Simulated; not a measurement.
This trial cell of ZnGe₂N₄ was written down by chemical analogy (Fd-3m, No. 227). Its size is a guess.

```
CELL_PARAMETERS angstrom
0.00000 4.32033 4.32033
4.32033 0.00000 4.32033
4.32033 4.32033 0.00000
ATOMIC_POSITIONS crystal
Zn 0.50000 0.50000 0.50000
Zn 0.75000 0.75000 0.75000
Ge 0.12500 0.62500 0.12500
Ge 0.62500 0.12500 0.12500
Ge 0.12500 0.12500 0.12500
Ge 0.12500 0.12500 0.62500
N 0.36700 0.89900 0.36700
N 0.36700 0.36700 0.89900
N 0.89900 0.36700 0.36700
N 0.36700 0.36700 0.36700
N 0.88300 0.88300 0.88300
N 0.88300 0.88300 0.35100
N 0.88300 0.35100 0.88300
N 0.35100 0.88300 0.88300
```

All numbers below come from DFT PBE, scalar-relativistic, plane waves, PAW. Cutoff 420 eV, Gaussian smearing, Γ-centred meshes. Cell and atoms relax first on a coarse mesh, the cell is then made exact in the group found at 0.06 to 0.08 Å, and last on a converged mesh; the steps can't lower the symmetry of their start. No spin polarisation.

A guess keeps its type if space group and coordination stay and the shape of the cell changes little (axis ratios within about 15 %, angles within 6°); the volume may change.

Question: Does this structure survive the relaxation?

Answer: It keeps its type. The symmetry stays Fd-3m (No. 227). The end has the spinel type. The volume per atom shrinks by 6.8 %, from 11.5 to 10.7 Å³. The shortest distance stays 1.99 Å (Zn–N). Counting neighbours within 15 % of an atom's shortest distance, the start has Ge 6, N 4, Zn 4 and the end Ge 6, N 4, Zn 4.

Formation energies are uncorrected and refer to the elements' standard structures at the same level (N₂ as a molecule).

Question: At what energy does it end?

Answer: +0.50 eV/atom. The separate elements lie lower, so it is unstable against them.

The last run used a 6×6×6 mesh for its 14-atom cell and Gaussian smearing of 0.10 eV. A structure relaxed within its symmetry needn't be a true minimum. Another cell of the same search, in P1, lies 207 meV/atom lower, so this cell isn't the stable form at this level.

Run times: 3 of the runs behind this (PBE cell relaxation; inputs of 7 to 14 atoms) took 12 s to 6.6 min of wall time each, on one thread of Intel Xeon 6975P-C (Granite Rapids). Launch command: `dft run input.yaml --threads 1 --pin off --max-ram 2560MiB --backend cpu --events-out ev --progress --plain --runs-dir out`. The hosts were shared, so the times are rough. The program was a development build.
